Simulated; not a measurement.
# SrCo2P2 (ThCr2Si2 type): equation of state

An exercise on one series of results from a longer session: the logs are not shown, and one member is left open.

Program: an electronic-structure code. Level of theory: DFT r²SCAN, scalar-relativistic, plane waves, PAW. These are calculated values, not measurements.

1 further run of the same task is left out (it didn't finish). Runs told in other sessions of the task aren't counted.

### The system as given

The structure is tetragonal, space group I4/mmm (No. 139). Conventional cell: a = 3.786 Å, b = 3.786 Å, c = 11.477 Å, α = 90.00°, β = 90.00°, γ = 90.00°. Around Sr (site symmetry 4/mmm) lie 8 P at 3.21 Å and 8 Co at 3.44 Å. Co (site symmetry -4m2) has 4 P at 2.19 Å in its first shell of neighbours. Around P (site symmetry 4mm) lie 4 Co at 2.19 Å and 4 Sr at 3.21 Å.

Coordinates:

```
Sr Co P
1.0
    -1.89314    1.89314    5.73837
     1.89314   -1.89314    5.73837
     1.89314    1.89314   -5.73837
Sr Co P
1 2 2
Direct
  0.00000 0.00000 0.00000
  0.75000 0.25000 0.50000
  0.25000 0.75000 0.50000
  0.34642 0.34642 0.00000
  0.65358 0.65358 0.00000
```

An earlier run at r²SCAN left this cell at 16.453 Å³/atom and 0.00 GPa (10×10×10 mesh).

Volume factors to run: 0.980, 1.020, 0.960, 1.040, 1.070.

The first run:

File input.yaml:

```yaml
crystal:
  lattice:
    - [-1.8804378045, 1.8804378045, 5.6998514392]
    - [1.8804378045, -1.8804378045, 5.6998514392]
    - [1.8804378045, 1.8804378045, -5.6998514392]
  atoms:
    - { symbol: Sr, position: [0.0, 0.0, 0.0] }
    - { symbol: Co, position: [0.75, 0.25, 0.5], spin: 0.6 }
    - { symbol: Co, position: [0.25, 0.75, 0.5], spin: 0.6 }
    - { symbol: P, position: [0.3464183107, 0.3464183107, 0.0] }
    - { symbol: P, position: [0.6535816893, 0.6535816893, 0.0] }
basis:
  ecutwfc: 500
  ecutrho_ratio: 4
kpoints:
  mp_grid: { grid: [10, 10, 10] }
hamiltonian:
  xc: r2scan
scf:
  occupations: { method: gaussian, width: 0.05 }
output:
  forces: true
  stress: true
  eigenvalues: true
  populations: true
magnetization:
  spin_polarized: true
relax:
  f_tol: 0.01
  max_steps: 40
  cell: { stress_tol: 0.1, fix: [volume] }
```

On the command line:

```bash
dft run input.yaml --threads 4 --pin off --max-ram 7168MiB --backend cpu --events-out ev --progress --plain --runs-dir out
```

Among the steps run: At 0.980 of the relaxed volume; Volume × 1.020; At 0.960 of the relaxed volume; Volume × 1.040; Volume × 1.070.

One table of the session follows, with a row left open; its other results are not shown here.

It belongs to the step «The fit». 

```
volume (Å³/atom)  energy (meV/atom)  pressure (GPa)  moment of atom 2 (μB)
          15.795               7.91            4.00                   0.55
          16.124               1.89            1.91                   0.55
          16.453               0.00            0.00                   0.55
          16.782                  ?               ?                      ?
          17.111               7.03           -3.22                   0.57
          17.605              20.13           -5.18                   0.60
```

Q: Estimate the row for volume (Å³/atom) = 16.782 from the others.

Worked estimate for «energy (meV/atom)». A straight line through the neighbours (16.453, 0.00) and (17.111, 7.03) gives 0.00 + (7.03 − 0.00) × (16.782 − 16.453) / (17.111 − 16.453) = 3.52; a parabola fitted to 4 rows on both sides gives 1.94.

As computed: energy (meV/atom): 1.86; pressure (GPa): -1.71; moment of atom 2 (μB): 0.55. In «energy (meV/atom)» the line misses by +1.66 and the parabola by +0.08.

Limits of these values: Warnings in the runs' records: stability check not made.

Timing: 6 of the runs behind this (inputs of 5 atoms) took 2 to 3.1 min of wall time each (median 2.5 min), on 4 threads of Arm Neoverse V1. The hosts were shared, and the program was a development build.
